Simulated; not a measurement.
A generator proposed this cell of Ca2SnO3.

```cif
data_structure
_symmetry_space_group_name_H-M 'P6/mmm'
_symmetry_Int_Tables_number 191
_cell_length_a 4.4820
_cell_length_b 4.4820
_cell_length_c 6.3704
_cell_angle_alpha 90.000
_cell_angle_beta 90.000
_cell_angle_gamma 120.000
_cell_volume 110.82
loop_
_atom_site_label
_atom_site_type_symbol
_atom_site_symmetry_multiplicity
_atom_site_Wyckoff_symbol
_atom_site_fract_x
_atom_site_fract_y
_atom_site_fract_z
_atom_site_occupancy
Ca1 Ca 2 c 0.33333 0.66667 0.00000 1
Sn1 Sn 1 b 0.00000 0.00000 0.50000 1
O1 O 2 d 0.33333 0.66667 0.50000 1
O2 O 1 a 0.00000 0.00000 0.00000 1
```

Computed with DFT PBE, scalar-relativistic, plane waves, PAW. Settings: cutoff 420 eV, Γ-centred mesh 6×6×4 on the computed 6-atom cell, Gaussian smearing of 0.10 eV; no spin polarisation.

The zero of energy is the elements' standard structures at the same level (O₂ as a molecule); no fitted shifts are applied. The references include grey tin.

Question: What does a single point on this coarse mesh give?

Answer: The pressure is -8.2 GPa (the mean over three directions, positive in compression), the largest force is 0.00 eV/Å (symmetry fixes the atoms), and the energy is −0.35 eV/atom against the elements. The shortest distance is 2.59 Å.

Question: Is it a good guess?

Answer: A rough one: relaxing gains about 0.96 eV/atom (the start's value is from the coarse mesh, so the gain is rough) in 22 ionic steps and ends at −1.31 eV/atom on the finer mesh. The symmetry stays P6/mmm (No. 191). The volume per atom shrinks by 4.6 %, from 18.5 to 17.6 Å³. The shortest distance goes from 2.59 Å (Ca–O, Sn–O and Ca–Ca) to 2.18 Å (Ca–O and Sn–O). The ratio c/a of the conventional cell changes by a factor of 0.58. Conventional cell: a = 5.293 Å, c = 4.356 Å. Ca has 2 O at 2.18 Å, 3 Ca at 3.06 Å and 3 O at 3.06 Å; Sn has 2 O at 2.18 Å; O on a site of symmetry -6m2 is surrounded by 2 Ca at 2.18 Å; 1 more site not described.

The last run used a 12×12×10 mesh (in the run's order of axes) for its 6-atom cell and Gaussian smearing of 0.10 eV. The relaxation can't lower the symmetry of the start, and the grade says only how near the guess is to its own end. Symmetry constrained the relaxation, so the result can be a saddle point. Another cell of Ca2SnO3 relaxed alike, in Cmmm, lies 0.78 eV/atom lower, so this cell isn't the stable form at this level.

Wall times with 6 atoms in the input, where recorded: PBE single point, 11 s; PBE cell relaxation (3 runs), 2.4 to 3.6 min each. They ran on one thread of Intel Xeon at 2.5 GHz (Skylake/Cascade Lake). Launch command: `dft run input.yaml --threads 1 --pin off --max-ram 2560MiB --backend cpu --events-out ev --progress --plain --runs-dir out`. Each time covers all that its run computed. The hosts were shared, and the program was a development build.
